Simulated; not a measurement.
Computed with DFT PBE, scalar-relativistic, plane waves, PAW. Settings: cutoff 420 eV, Γ-centred meshes spaced at most about 0.3 Å⁻¹, and about 0.25 Å⁻¹ or finer for metals (2π included), Gaussian smearing. No spin polarisation.

These are static total energies at zero pressure.

Question: Which of these relaxed structures of TaGe3W2 is the lowest in energy?
A.

```
CELL_PARAMETERS angstrom
5.42591 0.00000 0.00000
-2.71296 4.69898 0.00000
0.00000 0.00000 7.68106
ATOMIC_POSITIONS crystal
Ta 0.00000 0.00000 0.50000
Ta 0.00000 0.00000 0.00000
Ge 0.33970 0.00000 0.25000
Ge 0.66030 0.00000 0.75000
Ge 0.00000 0.33970 0.25000
Ge 0.00000 0.66030 0.75000
Ge 0.66030 0.66030 0.25000
Ge 0.33970 0.33970 0.75000
W 0.66667 0.33333 0.50000
W 0.33333 0.66667 0.00000
W 0.33333 0.66667 0.50000
W 0.66667 0.33333 0.00000
```

B.

```
CELL_PARAMETERS angstrom
2.73454 -4.76574 0.00000
2.73454 4.76574 0.00000
0.00000 0.00000 4.36239
ATOMIC_POSITIONS crystal
Ta 0.50000 0.50000 0.00000
Ge 0.00000 0.00000 0.00000
Ge 0.67256 0.32744 0.50000
Ge 0.32744 0.67256 0.50000
W 0.00000 0.50000 0.00000
W 0.50000 0.00000 0.00000
```

Answer: A. The other, B, lies 31 meV/atom higher. Forms: A P6_3/mcm; B Cmmm. Counting Ge atoms around Ta and W (those within 1.25 times the shortest such distance or 1.15 times the sum of covalent radii, 1.27 where that leaves under three): A has Ta 6, W 6; B has Ta 6, W 6. Both come from invented guesses. Even the lowest of the cells shown lies +0.12 eV/atom against the elements.

These runs have no spin–orbit coupling, which can matter for Ta and W. Cells relaxed within their symmetry can be saddle points. Some types were kept out of the candidates beforehand, so the set may lack a known form.
